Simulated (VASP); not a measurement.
# Settings for H₃: nudged elastic band

H₃, molecule in box, 3 atoms in the cell. OptB86b-vdW, nudged elastic band; PAW potentials H (PBE set). VASP 6.6.1.

Wanted: barrier within 0.02 eV.

Path: H + H2 exchange; Moving images: 3.

The series start from Cutoff ENCUT (eV): 250; SCF threshold EDIFF (eV): 1e-5; PREC: Normal; LREAL: no. Each series keeps the choices made before it, and each single choice may use up half of a tolerance. Times cover all steps of a run.

## Cutoff ENCUT (eV)

| Cutoff ENCUT (eV) | Barrier (eV) |
|---|---|
| 200 | 0.144 |
| 250 | 0.114 |
| 300 | 0.093 |
| 350 | 0.091 |
| 400 (reference) | 0.092 |

Chosen: 300, the loosest value from which every tighter one stays within half of the tolerance.

## SCF threshold EDIFF (eV)

| SCF threshold EDIFF (eV) | Barrier (eV) | Time (s) |
|---|---|---|
| 0.001 | 0.090 | 182 |
| 0.0001 | 0.093 | 314 |
| 1e-5 | 0.093 | 334 |
| 1e-6 (reference) | 0.090 | 362 |

Chosen: 0.001.

## PREC

| PREC | Barrier (eV) | Time (s) |
|---|---|---|
| Normal | 0.090 | 182 |
| Accurate | 0.094 | 832 |

Chosen: Normal; no other choice that stays within half of the tolerance saves 30 % of the time.

## LREAL

| LREAL | Barrier (eV) | Time (s) |
|---|---|---|
| no | 0.090 | 182 |
| Auto | 0.090 | 184 |

Chosen: no.

## All choices together

| Input | Barrier (eV) | Time (s) |
|---|---|---|
| chosen settings | 0.090 | 182 |
| reference settings throughout | 0.089 | 524 |

The tolerance is met.

## The input

INCAR.step1:
```
SYSTEM = H
  PREC = Normal
  ENCUT = 300
  EDIFF = 0.001
  ISMEAR = 0
  SIGMA = 0.01
  ISYM = 0
  LREAL = .False.
  LASPH = .True.
  NELM = 100
  ALGO = Normal
  LWAVE = .False.
  LCHARG = .False.
  ISPIN = 2
  NUPDOWN = 1
  MAGMOM = 1.0 1.0 1.0
  GGA = MK
  LUSE_VDW = .True.
  AGGAC = 0.0
  PARAM1 = 0.1234
  PARAM2 = 1.0
  IBRION = 2
  NSW = 100
  ISIF = 2
  EDIFFG = -0.02
  POTIM = 0.5
```

INCAR.step3, as INCAR.step1 but for:
```
- IBRION = 2
- NSW = 100
- ISIF = 2
- EDIFFG = -0.02
- POTIM = 0.5
+ IBRION = 1
+ POTIM = 0.3
+ NSW = 200
+ EDIFFG = -0.05
+ SPRING = -5
+ IMAGES = 3
```

KPOINTS:
```
k-points
0
Gamma
  1 1 1
```

00/POSCAR:
```
H
1.0
   10.0000000000      0.0000000000      0.0000000000
    0.0000000000      6.5000000000      0.0000000000
    0.0000000000      0.0000000000      7.0000000000
H
3
Direct
    0.3694245899      0.5000000262      0.5000009808
    0.4445699298      0.5000000042      0.4999991548
    0.6860054803      0.4999999695      0.4999998644
```

01/POSCAR:
```
H
1.0
   10.0000000000      0.0000000000      0.0000000000
    0.0000000000      6.5000000000      0.0000000000
    0.0000000000      0.0000000000      7.0000000000
H
3
Direct
    0.3882122950      0.5000000131      0.5000004904
    0.4722849649      0.5000000021      0.4999995774
    0.6395027402      0.4999999848      0.4999999322
```

02/POSCAR:
```
H
1.0
   10.0000000000      0.0000000000      0.0000000000
    0.0000000000      6.5000000000      0.0000000000
    0.0000000000      0.0000000000      7.0000000000
H
3
Direct
    0.4070000000      0.5000000000      0.5000000000
    0.5000000000      0.5000000000      0.5000000000
    0.5930000000      0.5000000000      0.5000000000
```

03/POSCAR:
```
H
1.0
   10.0000000000      0.0000000000      0.0000000000
    0.0000000000      6.5000000000      0.0000000000
    0.0000000000      0.0000000000      7.0000000000
H
3
Direct
    0.3604961632      0.4999999521      0.5000000483
    0.5277153254      0.5000000161      0.4999999496
    0.6117885114      0.5000000318      0.5000000021
```

04/POSCAR:
```
H
1.0
   10.0000000000      0.0000000000      0.0000000000
    0.0000000000      6.5000000000      0.0000000000
    0.0000000000      0.0000000000      7.0000000000
H
3
Direct
    0.3139923264      0.4999999042      0.5000000967
    0.5554306508      0.5000000322      0.4999998991
    0.6305770227      0.5000000635      0.5000000042
```

POSCAR.step1:
```
H
1.0
   10.0000000000      0.0000000000      0.0000000000
    0.0000000000      6.5000000000      0.0000000000
    0.0000000000      0.0000000000      7.0000000000
H
3
Direct
    0.3750000000      0.5000000000      0.5000000000
    0.4500000000      0.5000000000      0.5000000000
    0.6750000000      0.5000000000      0.5000000000
```

POSCAR.step2:
```
H
1.0
   10.0000000000      0.0000000000      0.0000000000
    0.0000000000      6.5000000000      0.0000000000
    0.0000000000      0.0000000000      7.0000000000
H
3
Direct
    0.3250000000      0.5000000000      0.5000000000
    0.5500000000      0.5000000000      0.5000000000
    0.6250000000      0.5000000000      0.5000000000
```

Commands (each step's output is kept before the next begins):
```
cat potpaw_PBE.64/H/POTCAR > POTCAR
cp INCAR.step1 INCAR
cp POSCAR.step1 POSCAR
mpirun -np 2 vasp_gam > vasp.out
cp POSCAR.step2 POSCAR
mpirun -np 2 vasp_gam > vasp.out
# 00 and 04 hold the relaxed ends, the second shifted as a whole so that the mean position stays; the images between are interpolated (pair-distance (IDPP), through a guessed midpoint)
cp INCAR.step3 INCAR
mpirun -np 3 vasp_gam > vasp.out
```

The chosen input took VASP 6.6.1 182 s on 3 cores (Intel Xeon 6975P-C (Granite Rapids)), a shared host.
